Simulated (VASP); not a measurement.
# Na: on-the-fly training of a machine-learned force field

Na, I-43d (no. 220), 16 atoms in the cell. PBE, machine-learned force field (on-the-fly training); PAW potentials Na (PBE set).

Atoms in the training cell: 16; Temperature the field is meant for (K): 240; Ensemble of the training: NVT, Langevin, temperature ramp.

## Input

INCAR:
```
SYSTEM = Na
  ALGO = Normal
  EDIFF = 1E-6
  ENCUT = 200
  GGA = PE
  IBRION = 0
  ISIF = 2
  ISMEAR = 1
  ISYM = 0
  KPAR = 4
  LANGEVIN_GAMMA = 10
  LASPH = .TRUE.
  LCHARG = .FALSE.
  LREAL = Auto
  LWAVE = .FALSE.
  MDALGO = 3
  ML_LMLFF = .TRUE.
  ML_MB = 1200
  ML_MCONF = 600
  ML_MODE = train
  NELM = 80
  NELMIN = 4
  NSW = 3000
  NWRITE = 0
  POTIM = 2
  PREC = Normal
  RANDOM_SEED = 257177 0 0
  SIGMA = 0.25
  TEBEG = 120
  TEEND = 310
```

KPOINTS:
```
k-points
0
Gamma
  3 3 3
```

POSCAR:
```
Na
1.0
    8.466025760000      0.000000000000      0.000000000000
    0.000000000000      8.466025760000      0.000000000000
    0.000000000000      0.000000000000      8.466025760000
Na
16
Direct
    0.018651541175      0.014949018278      0.022574773768
    0.527314708744      0.532386282925      0.525112455780
    0.270418255181      0.268773093392      0.279641424079
    0.785920903712      0.776268103408      0.765594163952
    0.218873680123      0.737004626333      0.775772808421
    0.713389149419      0.225071882472      0.266090992282
    0.471205190473      0.020876379211      0.970609690672
    0.979586926588      0.523887850213      0.471487661874
    0.777238114990      0.231546359582      0.714020695839
    0.272515464917      0.718714345734      0.224437872835
    0.716526745086      0.774481585940      0.225396548046
    0.223508162509      0.266908136984      0.722857189440
    0.016600537661      0.966060481448      0.477258140351
    0.516472819862      0.483959114779      0.980743614674
    0.961506222122      0.477593668295      0.016526918283
    0.475899331499      0.975974276505      0.510242648526
```

Commands:
```
cat potpaw_PBE.64/Na/POTCAR > POTCAR
# POSCAR: the crystal's sites, moved at random by about 0.06 A along each axis
mpirun -np 4 vasp_std > vasp.out
cp ML_ABN ../ML_AB.train
```

## Result

- MD steps with a DFT calculation: 71
- MD steps: 3000
- Force error on the training data while learning (meV/Å): 2.5
- Energy error on the training data while learning (meV/atom): 0.109
- Last threshold of the force error (eV/Å): 0.0018

Errors on the training data as learning went on:

| MD step | Energy (meV/atom) | Forces (meV/Å) | Stress (kbar) |
|---|---|---|---|
| 1 | 0.056 | 0.7 | 10.83 |
| 39 | 0.011 | 2.4 | 0.01 |
| 67 | 0.040 | 2.5 | 0.02 |
| 161 | 0.056 | 2.2 | 0.02 |
| 645 | 0.148 | 2.4 | 0.03 |
| 1036 | 0.099 | 2.4 | 0.03 |
| 1394 | 0.074 | 2.2 | 0.04 |
| 1475 | 0.069 | 2.3 | 0.04 |
| 1654 | 0.083 | 2.3 | 0.04 |
| 1775 | 0.081 | 2.3 | 0.04 |
| 1962 | 0.081 | 2.3 | 0.04 |
| 2167 | 0.093 | 2.2 | 0.05 |
| 2289 | 0.106 | 2.3 | 0.05 |
| 2899 | 0.100 | 2.4 | 0.05 |
| 2949 | 0.106 | 2.4 | 0.05 |
| 3000 | 0.109 | 2.5 | 0.05 |

DFT calculations in each fifth of the run: 15, 9, 20, 14, 13.

ML_LOGFILE:
```
ML_LOGFILE 0.2.5

* MEMORY INFORMATION ********************

Estimated memory consumption for ML force field generation (MB):

Persistent allocations for force field  :    110.7
|
|-- CMAT for basis  :     13.1
|-- SINV for basis  :      6.6
|-- FMAT for basis  :     84.5
|-- DESC for basis  :      0.8
|-- DESC product matrix  :      3.3

Persistent allocations for ab initio data     :      1.0
|
|-- Ab initio data  :      0.9
|-- Ab initio data (new)  :      0.0

Temporary allocations for sparsification  :     87.9
|
|-- SVD matrices  :     87.8

Other temporary allocations  :     20.6
|
|-- Descriptors  :      6.6
|-- Regression  :     10.3
|-- Prediction  :      3.8

Total memory consumption  :    223.4

********************

* MACHINE LEARNING SETTINGS ********************

General settings
------------------------------------------------------------
Machine learning operation mode in strings (supertag)  :         train (I) ML_MODE
Machine learning operation mode  :             0     ML_ISTART
Machine learning force field type  :        kernel     ML_TYPE
Controls the verbosity of the output at each MD step when machine learning is used  :             1     ML_OUTPUT_MODE
[... 398 lines left out ...]

Program part                                         system clock (sec)       cpu time (sec)
---------------------------------------------------|--------------------|-------------------
Setup (file I/O, parameters,...)                   |              0.128 |              0.129
Descriptor and design matrix                       |              0.872 |              0.870
Sparsification of configurations                   |              0.186 |              0.185
Regression                                         |              0.226 |              0.226
Prediction                                         |              5.990 |              5.968
---------------------------------------------------|--------------------|-------------------
TOTAL                                              |              7.403 |              7.378

********************
```

Limits: These errors are on the data that the field was fitted to, not on fresh structures.

VASP 6.6.1 took 226 s on 4 cores (Intel Xeon 6975P-C (Granite Rapids)), a shared host.
